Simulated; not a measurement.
The calculation used an electronic-structure code, DFT PBE, scalar-relativistic, plane waves, PAW. All cells share a 420 eV cutoff and Γ-centred k meshes spaced at most about 0.3 Å⁻¹ (about 0.25 or finer for metals, 2π included). Collinear spin in cells that started with moments and kept them past the coarse steps, no spin elsewhere.

Temperature and zero-point effects are left out. All come from trial cells, and lower structures may exist.

Question: Which of these relaxed structures of Lu₂MnBr is the lowest in energy?
A.

```cif
data_structure
_symmetry_space_group_name_H-M 'P-6m2'
_symmetry_Int_Tables_number 187
_cell_length_a 3.5975
_cell_length_b 3.5975
_cell_length_c 8.4605
_cell_angle_alpha 90.000
_cell_angle_beta 90.000
_cell_angle_gamma 120.000
_cell_volume 94.82
loop_
_atom_site_label
_atom_site_type_symbol
_atom_site_symmetry_multiplicity
_atom_site_Wyckoff_symbol
_atom_site_fract_x
_atom_site_fract_y
_atom_site_fract_z
_atom_site_occupancy
Lu1 Lu 2 h 0.33333 0.66667 0.72947 1
Mn1 Mn 1 b 0.00000 0.00000 0.50000 1
Br1 Br 1 e 0.66667 0.33333 0.00000 1
```

B.

```cif
data_structure
_symmetry_space_group_name_H-M 'P4/mmm'
_symmetry_Int_Tables_number 123
_cell_length_a 4.0400
_cell_length_b 4.0400
_cell_length_c 5.8763
_cell_angle_alpha 90.000
_cell_angle_beta 90.000
_cell_angle_gamma 90.000
_cell_volume 95.91
loop_
_atom_site_label
_atom_site_type_symbol
_atom_site_symmetry_multiplicity
_atom_site_Wyckoff_symbol
_atom_site_fract_x
_atom_site_fract_y
_atom_site_fract_z
_atom_site_occupancy
Lu1 Lu 1 c 0.50000 0.50000 0.00000 1
Lu2 Lu 1 b 0.00000 0.00000 0.50000 1
Mn1 Mn 1 a 0.00000 0.00000 0.00000 1
Br1 Br 1 d 0.50000 0.50000 0.50000 1
```

Answer: A. It has space group P-6m2 (No. 187); the next, B, with space group P4/mmm (No. 123), lies 281 meV/atom higher. Largest moments: A 3.2 μB, B 3.4 μB. Counting Lu or Mn atoms around Br (for each partner element, those within 1.25 times its shortest distance or 1.15 times the sum of covalent radii, where it is the nearest in units of that sum or under 1.3), the lowest and the next both have Br 6.

No Hubbard U is applied to the 3d shell of Mn. Another magnetic order may lie lower. Cells relaxed within their symmetry can be saddle points. Some candidate types were left out of the draw beforehand, so a known form may be missing.

Timing: of two of the runs behind this (PBE cell relaxation; inputs of 4 atoms), the shorter needed 11 min of wall time and the longer 13 min, on one thread of Arm Neoverse V1. Launch command: `dft run input.yaml --threads 1 --pin off --max-ram 2560MiB --backend cpu --events-out ev --progress --plain --runs-dir out`. The hosts were shared, and the program was a development build.
